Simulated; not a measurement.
**Energy ranking of Cs₃TeP₃ structures**

Computed with DFT PBE, scalar-relativistic, plane waves, PAW. Settings: cutoff 420 eV, Γ-centred meshes spaced at most about 0.3 Å⁻¹, and about 0.25 Å⁻¹ or finer for metals (2π included), Gaussian smearing. No spin polarisation.

The zero of energy is the elements' standard structures at the same level; no fitted shifts are applied. The references include black phosphorus.

These are static total energies at zero pressure. Larger cells and other orderings weren't all tried, so the list isn't exhaustive. These runs have no spin–orbit coupling, which can matter for Te. Kohn–Sham gaps at this level usually fall short of measured ones. The missing spin–orbit coupling can work the other way here. The reference forms of P and Te are held partly by dispersion forces, which this level lacks.

Invented guesses were relaxed alike, and ends that match in structure were merged. ΔE counts from the first row. Coordination counts P or Te atoms around Cs (for each partner element, those within 1.25 times its shortest distance or 1.15 times the sum of covalent radii, where it is the nearest in units of that sum or under 1.3; a slash parts the counts of unlike sites).

| # | reached from | type and space group | atoms | Å³/atom | coordination | ΔE (meV/atom) | gap on mesh (eV) |
| --- | --- | --- | --- | --- | --- | --- | --- |
| 1 | random cell | P3m1 (No. 156) | 7 | 45.0 | Cs 6/8/9 | 0 | 0.00 |
| 2 | random cell | P-1 (No. 2) | 7 | 44.7 | Cs 7/8 | 260 | 0.00 |
| 3 | random cell | P-62m (No. 189) | 7 | 43.3 | Cs 8 | 290 | 0.31 |

The lowest: Space group P3m1 (No. 156), trigonal, a = 7.039 Å, c = 7.342 Å. Around Cs on its first site lie 3 P at 3.85 Å, 3 Te at 4.11 Å and 3 Cs at 4.19 Å; Cs on its second site is surrounded by 6 P at 3.87–3.89 Å, 3 Te at 4.09 Å and 3 Cs at 4.19 Å; Cs on its third site has 6 P at 3.63 Å and 2 Te at 3.65–3.69 Å; Te has 2 Cs at 3.65–3.69 Å and 6 Cs at 4.09–4.11 Å; P is surrounded by 2 P at 2.17 Å, 2 Cs at 3.63 Å and 3 Cs at 3.85–3.89 Å. Its energy over the elements is −0.40 eV/atom. It lies below the elements, which doesn't yet make it stable against other compounds or structures. An observed structure of this formula, if there is one, may be missing.

Space group P3m1 (No. 156). a = 7.039 Å, b = 7.039 Å, c = 7.342 Å, α = 90.00°, β = 90.00°, γ = 120.00°
```csv
atom,site,symmetry,x,y,z
Cs,1b,3m.,0.3333,0.6667,0.9306
Cs,1c,3m.,0.6667,0.3333,0.0700
Cs,1a,3m.,0.0000,0.0000,0.5091
Te,1a,3m.,0.0000,0.0000,0.0115
P,3d,.m.,0.5639,0.4361,0.5716
```

The second: Space group P-1 (No. 2), triclinic, a = 6.331 Å, b = 6.796 Å, c = 7.738 Å, α = 90.3°, β = 109.4°, γ = 95.0°. Cs on a site of symmetry 1 has 4 P at 3.56–3.78 Å, 1 Te at 3.84 Å, 2 Cs at 4.09–4.17 Å, 1 Te at 4.13 Å and 1 P at 4.22 Å; Cs on a site of symmetry -1 has 2 P at 3.40 Å, 4 P at 3.94–4.05 Å and 2 Te at 4.11 Å; Te has 2 P at 2.69 Å, 2 Cs at 3.84 Å, 2 P at 3.85 Å and 4 Cs at 4.11–4.13 Å; P on a site of symmetry 1 is surrounded by 1 P at 2.02 Å, 1 Te at 2.69 Å, 2 Cs at 3.56–3.69 Å, 1 Te at 3.85 Å and 3 Cs at 3.94–4.22 Å; 1 more site not described. Counting P or Te atoms around Cs, the first has Cs 6/8/9 and the second has Cs 7/8. The first holds P–P units of three or more atoms (shortest 2.17 Å); the second holds P–P pairs (shortest 2.02 Å). Cells relaxed within their symmetry can be saddle points. Some structure types and database cells were kept out of the candidates from the start, so a known form may be missing.
